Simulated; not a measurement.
How far is this Zn5CdS6 from the hull?

Level of theory: DFT PBE, scalar-relativistic, plane waves, PAW. All cells share a 420 eV cutoff and Γ-centred k meshes spaced at most about 0.3 Å⁻¹ (2π included). No spin polarisation.

Energies over the elements count from the elements' standard structures at the same level, with no fitted energy shifts.

All energies are static (0 K, no zero-point motion). The reference form of S is held partly by dispersion forces, which this level lacks.

The competitors are the elements and 10 reference phases of this chemical system (from databases or known types, among them Cd2S, CdS, CdS2, Zn3Cd, Zn3CdS4, ZnCd3S4, ZnCdS2, ZnS), relaxed at the same level; other known phases may be missing.

The candidate was reached from: Zn and Cd ordered on wurtzite sites.

Space group P3m1 (No. 156). a = 3.894 Å, b = 3.894 Å, c = 19.277 Å, α = 90.00°, β = 90.00°, γ = 120.00°
```json
{"atom": "Zn", "site": "1b", "symmetry": "3m.", "x": "0.3333", "y": "0.6667", "z": "0.9959"}
{"atom": "Zn", "site": "1b", "symmetry": "3m.", "x": "0.3333", "y": "0.6667", "z": "0.6710"}
{"atom": "Zn", "site": "1c", "symmetry": "3m.", "x": "0.6667", "y": "0.3333", "z": "0.1579"}
{"atom": "Zn", "site": "1c", "symmetry": "3m.", "x": "0.6667", "y": "0.3333", "z": "0.5086"}
{"atom": "Zn", "site": "1c", "symmetry": "3m.", "x": "0.6667", "y": "0.3333", "z": "0.8334"}
{"atom": "Cd", "site": "1b", "symmetry": "3m.", "x": "0.3333", "y": "0.6667", "z": "0.3362"}
{"atom": "S", "site": "1b", "symmetry": "3m.", "x": "0.3333", "y": "0.6667", "z": "0.1183"}
{"atom": "S", "site": "1b", "symmetry": "3m.", "x": "0.3333", "y": "0.6667", "z": "0.4685"}
{"atom": "S", "site": "1b", "symmetry": "3m.", "x": "0.3333", "y": "0.6667", "z": "0.7934"}
{"atom": "S", "site": "1c", "symmetry": "3m.", "x": "0.6667", "y": "0.3333", "z": "0.2798"}
{"atom": "S", "site": "1c", "symmetry": "3m.", "x": "0.6667", "y": "0.3333", "z": "0.6310"}
{"atom": "S", "site": "1c", "symmetry": "3m.", "x": "0.6667", "y": "0.3333", "z": "0.9559"}
```

The lowest competing mixture at this composition:

```
phase       space group  source  share of atoms  ΔE_f (eV/atom)
  CdS  P6_3mc (No. 186)     COD          0.1667          -0.660
  ZnS   F-43m (No. 216)     COD          0.8333          -0.822
```

**Question.** What are the hull's energy here, the candidate's formation energy and its margin?

**Answer.** The hull lies at -0.795 eV/atom, the weighted sum of the last column. The candidate has -0.776 eV/atom, which is 19 meV/atom above it. The candidate matches no cell in the subsets of the Crystallography Open Database and the Materials Project at hand. Such a margin is small enough for a metastable phase. Whether it is a true minimum wasn't tested by phonons.
